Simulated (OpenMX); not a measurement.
# WC (F-43m) in OpenMX: further runs

The runs below take WC through single point, with PBE.

Program: OpenMX 3.8.5. These are calculated values, not measurements. Logs are shortened: lines on timing, memory, paths and dates and some standing lists are left out, and cuts for length are marked.

### 1 Starting point

The structure is cubic, space group F-43m (No. 216). Conventional cell: a = 4.665 Å, b = 4.665 Å, c = 4.665 Å, α = 90.00°, β = 90.00°, γ = 90.00°. Around W (site symmetry -43m) lie 4 C at 2.02 Å. C (site symmetry -43m) has 4 W at 2.02 Å as nearest neighbours.

The cell was built by a generator and needn't be a form met in nature.

### 2 Single point, PBE

The input, WC.dat:

```
System.CurrrentDirectory             ./
System.Name                          WC
DATA.PATH                            ./DFT_DATA13
level.of.stdout                      1
level.of.fileout                     0
Species.Number                       2
<Definition.of.Atomic.Species
  W   W7.0-s3p2d2f1          W_PBE13
  C   C6.0-s2p2d1            C_PBE13
Definition.of.Atomic.Species>

Atoms.Number                         2
Atoms.SpeciesAndCoordinates.Unit     FRAC
<Atoms.SpeciesAndCoordinates
    1  W     0.0000000000    0.0000000000    0.0000000000   6.000  6.000
    2  C     0.7500000000    0.7500000000    0.7500000000   2.000  2.000
Atoms.SpeciesAndCoordinates>

Atoms.UnitVectors.Unit               Ang
<Atoms.UnitVectors
     0.0000000000    2.3324034833    2.3324034833
     2.3324034833    0.0000000000    2.3324034833
     2.3324034833    2.3324034833    0.0000000000
Atoms.UnitVectors>

scf.XcType                           GGA-PBE
scf.SpinPolarization                 off
scf.ElectronicTemperature            580.226
scf.energycutoff                     400.0
scf.maxIter                          100
scf.EigenvalueSolver                 band
scf.Kgrid                            7 7 7
scf.Mixing.Type                      rmm-diisk
scf.Init.Mixing.Weight               0.05
scf.Min.Mixing.Weight                0.001
scf.Max.Mixing.Weight                0.3
scf.Mixing.History                   25
scf.Mixing.StartPulay                8
scf.criterion                        1.0e-8
scf.stress.tensor                    on
MD.Type                              nomd
```

Potentials or basis: OpenMX 2013 PBE set, W7.0-s3p2d2f1, C6.0-s2p2d1, grid cutoff 400 Ry.

Run with:

```bash
$ openmx WC.dat -nt 1 > WC.std
```

WC.out:

```text
Required cutoff energy (Ryd) for 3D-grids = 400.0000
      Used cutoff energy (Ryd) for 3D-grids = 390.1718, 390.1718, 390.1718
  Num. of grids of a-, b-, and c-axes = 32, 32, 32

  Num.Grid1.    32
  Num.Grid2.    32
  Num.Grid3.    32

  Cell_Volume =    171.252747172052 (Bohr^3)
  GridVol     =      0.005226219091 (Bohr^3)
  Cell vectors (bohr) of the grid cell (gtv)
    gtv_a =  0.000000000000,  0.137737608695,  0.137737608695
    gtv_b =  0.137737608695,  0.000000000000,  0.137737608695
    gtv_c =  0.137737608695,  0.137737608695,  0.000000000000
    |gtv_a| =  0.194790394265
    |gtv_b| =  0.194790394265
    |gtv_c| =  0.194790394265

***********************************************************

***********************************************************
                  SCF history at MD= 1
***********************************************************

   SCF=   1  NormRD=  1.000000000000  Uele= -12.960492217007
   SCF=   2  NormRD=  1.032192497879  Uele= -12.981503204545
   SCF=   3  NormRD=  0.999655468121  Uele= -12.990449709498
   SCF=   4  NormRD=  0.623389780130  Uele= -13.097664145124
   SCF=   5  NormRD=  0.417557171451  Uele= -13.161084843881
   SCF=   6  NormRD=  0.284755099163  Uele= -13.194633090364
   SCF=   7  NormRD=  0.195890879934  Uele= -13.211806504962
   SCF=   8  NormRD=  0.135491279076  Uele= -13.220393345742
   SCF=   9  NormRD=  0.005059363528  Uele= -13.229319618558
   SCF=  10  NormRD=  0.000541679937  Uele= -13.227141421227
   SCF=  11  NormRD=  0.000024535076  Uele= -13.227077303627
   SCF=  12  NormRD=  0.000037234821  Uele= -13.227068255455
   SCF=  13  NormRD=  0.000001862392  Uele= -13.227071916909
   SCF=  14  NormRD=  0.000000657521  Uele= -13.227072391808
   SCF=  15  NormRD=  0.000000072606  Uele= -13.227072596096
   SCF=  16  NormRD=  0.000000010303  Uele= -13.227072626174
   SCF=  17  NormRD=  0.000000001368  Uele= -13.227072628948

***********************************************************
        Total energy (Hartree) at MD = 1
***********************************************************

  Uele.        -13.227072628948

  Ukin.         21.987591799393
  UH0.        -876.550923570215
  UH1.           0.018767090591
  Una.         -22.728319559688
  Unl.          -0.840702918921
  Uxc0.         -8.670726158564
  Uxc1.         -8.670726158564
  Ucore.       835.716005427346
  Uhub.          0.000000000000
  Ucs.           0.000000000000
  Uzs.           0.000000000000
  Uzo.           0.000000000000
  Uef.           0.000000000000
  UvdW           0.000000000000
  Utot.        -59.739034048622

  Note:
[... 19 lines left out ...]
  (see also PRB 72, 045121(2005) for the energy contributions)

  Chemical potential (Hartree)      -0.166254282242

***********************************************************
           Eigenvalues (Hartree) of SCF KS-eq.
***********************************************************

   Chemical Potential (Hatree) =  -0.16625428224181
   Number of States            =  16.00000000000007
   Eigenvalues
              Up-spin           Down-spin

   kloop=0
   k1=  -0.42857 k2=  -0.42857 k3=  -0.42857

    1   -1.58990634954300  -1.58990634954300
    2   -1.57930776344094  -1.57930776344094
    3   -1.57930772491386  -1.57930772491386
    4   -0.60498788632860  -0.60498788632860
    5   -0.37437892560244  -0.37437892560244
    6   -0.35080588633349  -0.35080588633349
    7   -0.35080585073543  -0.35080585073543
    8   -0.14306740060834  -0.14306740060834
    9   -0.14306668434816  -0.14306668434816
   10   -0.10552511241075  -0.10552511241075
   11    0.03683101885047   0.03683101885047
   12    0.03683184765543   0.03683184765543
   13    0.06005318531184   0.06005318531184
   14    0.24721442873261   0.24721442873261
   15    0.48702326375189   0.48702326375189
   [... 24 higher levels ...]

   kloop=1
   k1=  -0.42857 k2=  -0.42857 k3=  -0.28571

    1   -1.58838873540867  -1.58838873540867
    2   -1.58030038572136  -1.58030038572136
    3   -1.57988648991607  -1.57988648991607
    4   -0.60179946508085  -0.60179946508085
    5   -0.39211129367964  -0.39211129367964
    6   -0.34748138656670  -0.34748138656670
    7   -0.33805489031993  -0.33805489031993
    8   -0.18248191797924  -0.18248191797924
    9   -0.13229799251444  -0.13229799251444
   10   -0.09737349609322  -0.09737349609322
   11    0.02687244897515   0.02687244897515
   12    0.07841123946104   0.07841123946104
   13    0.10566966444531   0.10566966444531
   14    0.23577825431001   0.23577825431001
   15    0.42224382382838   0.42224382382838
   [... 24 higher levels ...]

   [... 169 further k-points ...]

   kloop=171
   k1=   0.00000 k2=  -0.00000 k3=   0.00000

    1   -1.57744858959438  -1.57744858959438
    2   -1.57734859669259  -1.57734859669259
    3   -1.57734856613377  -1.57734856613377
    4   -0.67499169677947  -0.67499169677947
    5   -0.37738791905670  -0.37738791905670
    6   -0.37690391457385  -0.37690391457385
    7   -0.37690389996293  -0.37690389996293
    8   -0.16731831885685  -0.16731831885685
    9   -0.16731829327662  -0.16731829327662
   10   -0.06700424015548  -0.06700424015548
   11    0.11475237636850   0.11475237636850
   12    0.11531505861563   0.11531505861563
   13    0.11531506258836   0.11531506258836
   14    0.37226616537658   0.37226616537658
   15    0.37247549178071   0.37247549178071
   [... 24 higher levels ...]

***********************************************************
                   Mulliken populations
***********************************************************

  Total spin moment (muB)   0.000000000

                    Up spin      Down spin     Sum           Diff
      1    W      6.083585101  6.083585101  12.167170202   0.000000000
      2    C      1.916414899  1.916414899   3.832829798   0.000000000

 Sum of MulP: up   =     8.00000 down          =     8.00000
              total=    16.00000 ideal(neutral)=    16.00000

  Decomposed Mulliken populations

    1    W          Up spin      Down spin     Sum           Diff
            multiple
  s           0    0.254786527  0.254786527   0.509573054   0.000000000
   sum over m      0.254786527  0.254786527   0.509573054   0.000000000
  s           1    0.016076689  0.016076689   0.032153377   0.000000000
   sum over m      0.016076689  0.016076689   0.032153377   0.000000000
  s           2   -0.003611804 -0.003611804  -0.007223608   0.000000000
   sum over m     -0.003611804 -0.003611804  -0.007223608   0.000000000
   sum over m+mul  0.267251412  0.267251412   0.534502824   0.000000000
  px          0    0.995210411  0.995210411   1.990420822   0.000000000
  py          0    0.995210398  0.995210398   1.990420795   0.000000000
  pz          0    0.995210388  0.995210388   1.990420776   0.000000000
   sum over m      2.985631197  2.985631197   5.971262394   0.000000000
  px          1    0.136566954  0.136566954   0.273133909   0.000000000
  py          1    0.136566612  0.136566612   0.273133223   0.000000000
  pz          1    0.136566591  0.136566591   0.273133183   0.000000000
   sum over m      0.409700157  0.409700157   0.819400315   0.000000000
   sum over m+mul  3.395331354  3.395331354   6.790662709   0.000000000
  d3z^2-r^2   0    0.415748509  0.415748509   0.831497018   0.000000000
  dx^2-y^2    0    0.415749554  0.415749554   0.831499109   0.000000000
  dxy         0    0.476209949  0.476209949   0.952419898   0.000000000
  dxz         0    0.476210271  0.476210271   0.952420541   0.000000000
  dyz         0    0.476211094  0.476211094   0.952422187   0.000000000
   sum over m      2.260129376  2.260129376   4.520258752   0.000000000
  d3z^2-r^2   1   -0.016827148 -0.016827148  -0.033654295   0.000000000
  dx^2-y^2    1   -0.016827170 -0.016827170  -0.033654341   0.000000000
  dxy         1   -0.010049454 -0.010049454  -0.020098907   0.000000000
  dxz         1   -0.010049453 -0.010049453  -0.020098905   0.000000000
  dyz         1   -0.010049500 -0.010049500  -0.020099001   0.000000000
   sum over m     -0.063802724 -0.063802724  -0.127605448   0.000000000
   sum over m+mul  2.196326652  2.196326652   4.392653304   0.000000000
  f5z^2-3r^2  0    0.023613611  0.023613611   0.047227221   0.000000000
  f5xz^2-xr^2 0    0.035659296  0.035659296   0.071318593   0.000000000
  f5yz^2-yr^2 0    0.035659322  0.035659322   0.071318645   0.000000000
  fzx^2-zy^2  0    0.042886800  0.042886800   0.085773599   0.000000000
  fxyz        0    0.025174547  0.025174547   0.050349095   0.000000000
  fx^3-3*xy^2 0    0.030841069  0.030841069   0.061682138   0.000000000
  f3yx^2-y^3  0    0.030841037  0.030841037   0.061682075   0.000000000
   sum over m      0.224675683  0.224675683   0.449351366   0.000000000
   sum over m+mul  0.224675683  0.224675683   0.449351366   0.000000000

    2    C          Up spin      Down spin     Sum           Diff
            multiple
  s           0    0.492581968  0.492581968   0.985163936   0.000000000
   sum over m      0.492581968  0.492581968   0.985163936   0.000000000
  s           1    0.012341082  0.012341082   0.024682165   0.000000000
   sum over m      0.012341082  0.012341082   0.024682165   0.000000000
   sum over m+mul  0.504923051  0.504923051   1.009846101   0.000000000
  px          0    0.445960771  0.445960771   0.891921543   0.000000000
  py          0    0.445960868  0.445960868   0.891921735   0.000000000
  pz          0    0.445960962  0.445960962   0.891921923   0.000000000
   sum over m      1.337882601  1.337882601   2.675765201   0.000000000
  px          1    0.009836410  0.009836410   0.019672820   0.000000000
  py          1    0.009836532  0.009836532   0.019673064   0.000000000
  pz          1    0.009836560  0.009836560   0.019673119   0.000000000
   sum over m      0.029509502  0.029509502   0.059019004   0.000000000
   sum over m+mul  1.367392102  1.367392102   2.734784205   0.000000000
  d3z^2-r^2   0    0.012521095  0.012521095   0.025042189   0.000000000
  dx^2-y^2    0    0.012521133  0.012521133   0.025042266   0.000000000
  dxy         0    0.006352507  0.006352507   0.012705014   0.000000000
  dxz         0    0.006352501  0.006352501   0.012705002   0.000000000
  dyz         0    0.006352510  0.006352510   0.012705021   0.000000000
   sum over m      0.044099746  0.044099746   0.088199492   0.000000000
   sum over m+mul  0.044099746  0.044099746   0.088199492   0.000000000

***********************************************************
       xyz-coordinates (Ang) and forces (Hartree/Bohr)
***********************************************************

<coordinates.forces
  2
    1     W     0.00000   0.00000   0.00000   0.000225101253  0.000225417036  0.000225252197
    2     C     3.49861   3.49861   3.49861  -0.000225106107 -0.000225421879 -0.000225257040
coordinates.forces>

***********************************************************
       Fractional coordinates of the final structure
***********************************************************

     1      W     0.00000000000000   0.00000000000000   0.00000000000000
     2      C     0.75000000000000   0.75000000000000   0.75000000000000
```

It took 2.6 min on 1 thread of Arm Neoverse N1, shared host; peak memory 0.68 GiB.

Results:

* Free energy: -1625.5878 eV
* Pressure: 5.9 GPa
* Band gap on the k mesh: none (metal or under the smearing width)

Levels at points of the mesh, in eV from the Fermi level:
| k point | band 4 | band 5 | band 6 | band 7 | band 8 | band 9 | band 10 | band 11 | band 12 | band 13 |
| --- | --- | --- | --- | --- | --- | --- | --- | --- | --- | --- |
| (0.00, 0.00, 0.00) | -13.84 | -5.75 | -5.73 | -5.73 | -0.03 | -0.03 | 2.70 | 7.65 | 7.66 | 7.66 |

Caveat: the basis of atomic orbitals isn't converged, which shifts pressures, moduli and gaps. Spin-orbit coupling is left out, which matters for the levels of W.

### 3 Single point, PBE

This run uses another cell than the first one, of 13.18 Å³/atom, 1.038 times its volume.

Edit WC.dat of step 2 so:

```diff
@@ -20,5 +20,5 @@
 <Atoms.UnitVectors
-     0.0000000000    2.3324034833    2.3324034833
-     2.3324034833    0.0000000000    2.3324034833
-     2.3324034833    2.3324034833    0.0000000000
+     0.0000000000    2.3619307126    2.3619307126
+     2.3619307126    0.0000000000    2.3619307126
+     2.3619307126    2.3619307126    0.0000000000
 Atoms.UnitVectors>
```

Potentials or basis: OpenMX 2013 PBE set, W7.0-s3p2d2f1, C6.0-s2p2d1, grid cutoff 400 Ry.

Run with:

```bash
$ openmx WC.dat -nt 1 > WC.std
```

WC.out:

```text
Required cutoff energy (Ryd) for 3D-grids = 400.0000
      Used cutoff energy (Ryd) for 3D-grids = 380.4775, 380.4775, 380.4775
  Num. of grids of a-, b-, and c-axes = 32, 32, 32

  Num.Grid1.    32
  Num.Grid2.    32
  Num.Grid3.    32

  Cell_Volume =    177.839391296198 (Bohr^3)
  GridVol     =      0.005427227518 (Bohr^3)
  Cell vectors (bohr) of the grid cell (gtv)
    gtv_a =  0.000000000000,  0.139481307838,  0.139481307838
    gtv_b =  0.139481307838,  0.000000000000,  0.139481307838
    gtv_c =  0.139481307838,  0.139481307838,  0.000000000000
    |gtv_a| =  0.197256357242
    |gtv_b| =  0.197256357242
    |gtv_c| =  0.197256357242

***********************************************************

***********************************************************
                  SCF history at MD= 1
***********************************************************

   SCF=   1  NormRD=  1.000000000000  Uele= -12.862533925521
   SCF=   2  NormRD=  1.058436053726  Uele= -12.885482086542
   SCF=   3  NormRD=  1.024948009036  Uele= -12.895007035586
   SCF=   4  NormRD=  0.629396600587  Uele= -13.012526760798
[... 178 lines left out ...]
  f5xz^2-xr^2 0    0.034360110  0.034360110   0.068720221   0.000000000
  f5yz^2-yr^2 0    0.034360136  0.034360136   0.068720272   0.000000000
  fzx^2-zy^2  0    0.041454310  0.041454310   0.082908621   0.000000000
  fxyz        0    0.024353415  0.024353415   0.048706830   0.000000000
  fx^3-3*xy^2 0    0.029630770  0.029630770   0.059261540   0.000000000
  f3yx^2-y^3  0    0.029630741  0.029630741   0.059261482   0.000000000
   sum over m      0.216326067  0.216326067   0.432652134   0.000000000
   sum over m+mul  0.216326067  0.216326067   0.432652134   0.000000000

    2    C          Up spin      Down spin     Sum           Diff
            multiple
  s           0    0.507635606  0.507635606   1.015271213   0.000000000
   sum over m      0.507635606  0.507635606   1.015271213   0.000000000
  s           1    0.010710746  0.010710746   0.021421493   0.000000000
   sum over m      0.010710746  0.010710746   0.021421493   0.000000000
   sum over m+mul  0.518346353  0.518346353   1.036692706   0.000000000
  px          0    0.450062518  0.450062518   0.900125037   0.000000000
  py          0    0.450062612  0.450062612   0.900125224   0.000000000
  pz          0    0.450062680  0.450062680   0.900125359   0.000000000
   sum over m      1.350187810  1.350187810   2.700375620   0.000000000
  px          1    0.008172912  0.008172912   0.016345823   0.000000000
  py          1    0.008173023  0.008173023   0.016346045   0.000000000
  pz          1    0.008173050  0.008173050   0.016346101   0.000000000
   sum over m      0.024518985  0.024518985   0.049037969   0.000000000
   sum over m+mul  1.374706794  1.374706794   2.749413589   0.000000000
  d3z^2-r^2   0    0.011674661  0.011674661   0.023349321   0.000000000
  dx^2-y^2    0    0.011674697  0.011674697   0.023349393   0.000000000
  dxy         0    0.005877037  0.005877037   0.011754075   0.000000000
  dxz         0    0.005877031  0.005877031   0.011754062   0.000000000
  dyz         0    0.005877039  0.005877039   0.011754078   0.000000000
   sum over m      0.040980465  0.040980465   0.081960929   0.000000000
   sum over m+mul  0.040980465  0.040980465   0.081960929   0.000000000

***********************************************************
       xyz-coordinates (Ang) and forces (Hartree/Bohr)
***********************************************************

<coordinates.forces
  2
    1     W     0.00000   0.00000   0.00000   0.000223239126  0.000223534273  0.000223379303
    2     C     3.54290   3.54290   3.54290  -0.000223175856 -0.000223470979 -0.000223316020
coordinates.forces>

***********************************************************
       Fractional coordinates of the final structure
***********************************************************

     1      W     0.00000000000000   0.00000000000000   0.00000000000000
     2      C     0.75000000000000   0.75000000000000   0.75000000000000
```

WC.std:

```text
*******************************************************
 Welcome to OpenMX   Ver. 3.8.5
 Copyright (C), 2002-2014, T. Ozaki
 OpenMX comes with ABSOLUTELY NO WARRANTY.
 This is free software, and you are welcome to
 redistribute it under the constitution of the GNU-GPL.
*******************************************************
[... 216 lines left out ...]
  Uzs   =       0.000000000000
  Uzo   =       0.000000000000
  Uef   =       0.000000000000
  UvdW  =       0.000000000000
  Utot  =     -59.739185858236

*******************************************************
             MD or geometry opt. at MD = 1
*******************************************************

outputting data on grids to files...

The calculation was normally finished.
```

It took 2.2 min on 1 thread of Arm Neoverse N1, shared host; peak memory 0.64 GiB.

What came out:

```yaml
Free_energy: -1625.5927 eV
Pressure: -4.1 GPa
Band_gap_on_the_k_mesh: none (metal or under the smearing width)
```

Caveat: the basis of atomic orbitals isn't converged, which shifts pressures, moduli and gaps.
